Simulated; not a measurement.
Structure types of SnS were relaxed at one common pressure (all-electron LAPW under PBE, scalar-relativistic, no spin polarisation, zero temperature). They take these volumes:

```csv
type,space group,V (Å³/atom)
rocksalt,Fm-3m,23.26
CsCl,Pm-3m,20.74
zincblende,F-43m,31.11
flat h-MgO,P6_3/mmc,28.12
NiAs,P6_3/mmc,23.16
```

At about which pressure, and is the densest type also the lowest in enthalpy?

4.5 GPa. The densest is CsCl, and it is 191 meV/atom above rocksalt: its gain in pV doesn't pay for its higher energy here.

Timing: 5 timed runs behind this (inputs of 2 to 4 atoms) took 11 to 28 s of wall time each (median 20 s), on one thread of Intel Xeon 6975P-C (Granite Rapids). The hosts were shared, and the program was a development build.
